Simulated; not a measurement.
input.yaml

```yaml
crystal:
  lattice:
    - [-1.87530671, 1.5691663507, 1.2634839571]
    - [1.5691663507, -1.87530671, 1.2634839571]
    - [3.200067604, 3.200067604, -1.8241805858]
  atoms:
    - { symbol: Zn, position: [0.9511457789, 0.0488542211, 1.0] }
    - { symbol: Zn, position: [0.7988542211, 0.2011457789, 0.5] }
hamiltonian:
  xc: pbesol
  pseudopotentials:
    kind: paw
    paw:
      Zn: "pseudopotentials/Zn.paw"
basis:
  ecutwfc: 420
  fft_grid_basis: typed
kpoints:
  mp_grid: { grid: [17, 17, 8], shift: [0, 0, 0] }
magnetization:
  spin_polarized: false
scf:
  occupations: { method: fermi_dirac, width: 0.1 }
  lower_state_search: "off"
output:
  stress: true
```

Output

```
Warning: the record states the generating functional pbe (its physics header spells it `PBE`), which answers neither for hamiltonian.xc's functional nor for the pbesol family's — results may be inconsistent (PPs are generated against a specific XC)
Engine: dft, aarch64-unknown-linux-gnu
Pseudopotentials: kind: paw
Pseudopotential: Zn, paw, valence charge 12, recommended cutoff 420 eV (normal) 
Functional definition: PBEsol
  exchange = pbesol_x
  correlation = pbesol_c
Crystal: 2 atoms, lattice volume = 25.930 Å³
Basis set: ecut = 420 eV, 521 PW (Γ)
Bands: 16, of which v1, the nominal top of the filled ones, is band 12 counted from 1 (11 counted from 0)
Symmetry: 4 space group operations
Space group: C2/c (ITA 15), of the structure as read, at distance tolerance 3.0e-5 Å
k-points: 621 of 2312
Non-local potential: Zn, projectors of the file, l = 0: 2, l = 1: 2, l = 2: 3, l = 3: 1
PAW form: soft (Blöchl's): semilocal exchange-correlation on the pseudo side does not see the compensation charge
PAW frozen core: Zn, regenerated for the run's functional, and the local potential with it (the file was generated under x = pbe(κ = 0.804, μ = 0.2195149727645171), c = pbe(β = 0.06672455060314922))
PAW one-centre angular grid: Zn, 590 points (default); XC on 64 Gauss nodes
Initial density: superposition of atomic densities (neutral atoms: chi_scale 0, normalization atom), corrected by the library's trained network
Initial wavefunctions: pseudopotential atomic-orbital guess
Functional: x = pbesol(κ = 0.804, μ = 0.12345679012345678), c = pbesol(β = 0.046)
SCF iter   1: F=—  HF=-6561.728248 eV  |F-HF|=—  |Δ(HF+E_count)|=         —  Δρ=6.81e-3  dr2=6.56e-3  ethr=1.77e-3  ⟨swp⟩=5.1  Hψ=48001  notcnv=0
SCF iter   2: F=—  HF=-6561.726873 eV  |F-HF|=—  |Δ(HF+E_count)|=   1.37e-3  Δρ=1.12e-3  dr2=2.34e-4  ethr=2.73e-5  ⟨swp⟩=2.0  Hψ=23066  notcnv=0
SCF iter   3: F=—  HF=-6561.726439 eV  |F-HF|=—  |Δ(HF+E_count)|=   4.34e-4  Δρ=8.07e-4  dr2=1.07e-4  ethr=9.74e-7  ⟨swp⟩=2.0  Hψ=17403  notcnv=0
SCF iter   4: F=—  HF=-6561.726399 eV  |F-HF|=—  |Δ(HF+E_count)|=   3.98e-5  Δρ=1.24e-4  dr2=1.20e-6  ethr=4.44e-7  ⟨swp⟩=2.9  Hψ=18392  notcnv=0
SCF iter   5: F=—  HF=-6561.726402 eV  |F-HF|=—  |Δ(HF+E_count)|=   2.71e-6  Δρ=4.47e-5  dr2=1.98e-7  ethr=4.99e-9  ⟨swp⟩=2.0  Hψ=17223  notcnv=0
SCF iter   6: F=-6561.726402 eV  HF=-6561.726402 eV  |F-HF|=2.38e-10  |Δ(HF+E_count)|=   2.23e-7  Δρ=2.96e-6  dr2=9.75e-10  ethr=4.17e-10  ⟨swp⟩=4.8  Hψ=39109  notcnv=0
SCF 1 converged in 6 iterations: F = -6561.726402 eV  dr2 = 9.75e-10
SCF converged after 6 iterations
Free energy (F): -6561.726402 eV
Harris-Foulkes:  -6561.726402 eV  (|F-HF|=2.38e-10)
Internal energy: -6561.714649 eV  (E = F + TS)
E sigma→0 (E₀):  -6561.720526 eV
Entropy (-TS):   -0.011753 eV (-5.876 meV/atom)
Fermi energy:    13.618444 eV
--- Per-component energies (eV) ---
  E_band       = 145.262734
  E_kinetic    = 265.761326
  E_local      = -2859.167533  (includes V_loc(G=0)·N_el)
  E_nonlocal   = 1221.503827
  E_hartree    = 1202.182709
  E_xc         = -275.171066
  E_vxc        = -109.923217  (∫ρ·V_xc dr)
  E_paw        = -3572.981847  (= ΣΔE_a)
  E_vpaw       = -777.278293  (= ΣTr[D̂ρ^β])
  E_aug_tail   = -0.000730  (compensation charges beyond the density's cutoff)
  E_ewald      = -2545.436044
  E_core_change = 1.594710  (= ΣΔE_core)
  E_smearing   = -0.011753  (= −TS)
  E_closure    = 0.000000  (closes the sum)
  Σ components = -6561.726402   (vs F -6561.726402, Δ=0.00e0)
--- Stress (GPa, compression-positive) ---
        8.139029       1.583485      -0.675667
        1.583485       8.139029      -0.675667
       -0.675667      -0.675667      11.945466
  P = ⅓ Tr σ = 9.4078 GPa (94.078 kbar)
```

Time and hardware: the PBEsol equation of state behind this (2 atoms in its input) took 8 s on 2 threads (processor not recorded). The program was a development build.
